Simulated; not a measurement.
## Structures of B3Cl: which is lowest?

Plane-wave DFT with scalar-relativistic PAW potentials, cutoff 420 eV, Γ-centred meshes chosen by cell and gap, Gaussian smearing with energies taken to zero width. Every cell was relaxed (cell and atoms) in a run of its own, within the symmetry of its start. Functional: PBE.

Relaxed structures (starts from databases or built by putting these elements on another compound's sites):
A. Pm, 8 atoms in the computed cell, a = 3.627 Å, b = 2.983 Å, c = 10.126 Å, β = 98.4°; sites (symmetry × multiplicity) B m × 1 + m × 1 + m × 1 + m × 1 + m × 1 + m × 1, Cl m × 1 + m × 1; start: built
B. R-3, 8 atoms in the computed cell, a = 4.254 Å, c = 23.380 Å; sites (symmetry × multiplicity) B 1 × 18, Cl 3. × 6; start: built

Rank them by energy. Could pressure change the order?

| structure | group | E − E(lowest) (meV/atom) | V (Å³/atom) | gap on mesh (eV) |
| --- | --- | --- | --- | --- |
| B | R-3 | 0.0 | 15.27 | 1.13 |
| A | Pm | 315 | 13.55 | 0.00 |

B is lowest, 315 meV/atom under A. A is denser by 1.72 Å³/atom, so pressure favours it: ΔE/ΔV, with ΔE in eV and 1 eV/Å³ = 160.2 GPa, gives about 29 GPa for equal enthalpy if both cells were rigid; at such pressures compression changes ΔV much, so this is a scale only. Without a dispersion term the weakly bound lowest cell is too large, so ΔV and this pressure are artefacts in part: a slight pressure closes the gap between layers first. Other structures may lie lower than all of these, and vibrations aren't counted.

Each cell of B3Cl holds layers, and where no dispersion correction was added their binding is poorly described. Spin polarisation was left out, and a magnetic state may lie lower.

Cost: 3 timed runs behind this (PBE cell relaxation; inputs of 4 to 8 atoms) took 7.9 to 90 s of wall time each, on one thread of Intel Xeon 6975P-C (Granite Rapids) or Intel Xeon at 2.7 GHz. Launch command: `dft run input.yaml --threads 1 --pin off --max-ram 2560MiB --backend cpu --events-out ev --progress --plain --runs-dir out`. The hosts were shared, so the times are rough. The program was a development build.
